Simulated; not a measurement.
All numbers below come from DFT PBE, scalar-relativistic, plane waves, PAW. All cells share a 420 eV cutoff and Γ-centred k meshes spaced at most about 0.3 Å⁻¹ (about 0.25 or finer for metals, 2π included). No spin polarisation.

Temperature and zero-point effects are left out.

Two forms of Rb2LuH2 were relaxed alike.

1.

```
Rb Lu H
1.0
    -1.81077    3.49430    6.13693
     1.81077   -3.49430    6.13693
     1.81077    3.49430   -6.13693
Rb Lu H
2 1 2
Direct
  0.66558 0.16558 0.50000
  0.33442 0.83442 0.50000
  0.00000 0.00000 0.00000
  0.81226 0.50000 0.31226
  0.18774 0.50000 0.68774
```

2.

```
Rb Lu H
1.0
     3.84186    0.00000    0.00000
    -1.92093    3.32715    0.00000
     0.00000    0.00000   11.46518
Rb Lu H
2 1 2
Direct
  0.33333 0.66667 0.69882
  0.66667 0.33333 0.30118
  0.00000 0.00000 0.00000
  0.66667 0.33333 0.93863
  0.33333 0.66667 0.06137
```

Problem. Which would you expect to be lower, and how large is the difference?

Solution. Cell 2 is lower, by 78 meV/atom. Cell 1 has space group Immm (No. 71), 31.1 Å³/atom and no gap on its mesh; cell 2 has space group P-3m1 (No. 164), 29.3 Å³/atom and no gap. Counting H atoms around Lu and Rb (those within 1.25 times the shortest such distance or 1.15 times the sum of covalent radii; a plus sign parts nearer from farther groups), cell 1 has Rb 4+2, Lu 4 and cell 2 has Rb 3+1, Lu 6. The denser one is the lower, and pressure would at first widen the difference. Even the lower one lies +0.07 eV/atom against the reference forms of the elements (uncorrected), a margin that errors in the energy of the gaseous reference can exceed. Both come from invented guesses.

With hydrogen, zero-point motion can shift such differences by 10 meV/atom or more. Cells relaxed within their symmetry can be saddle points.
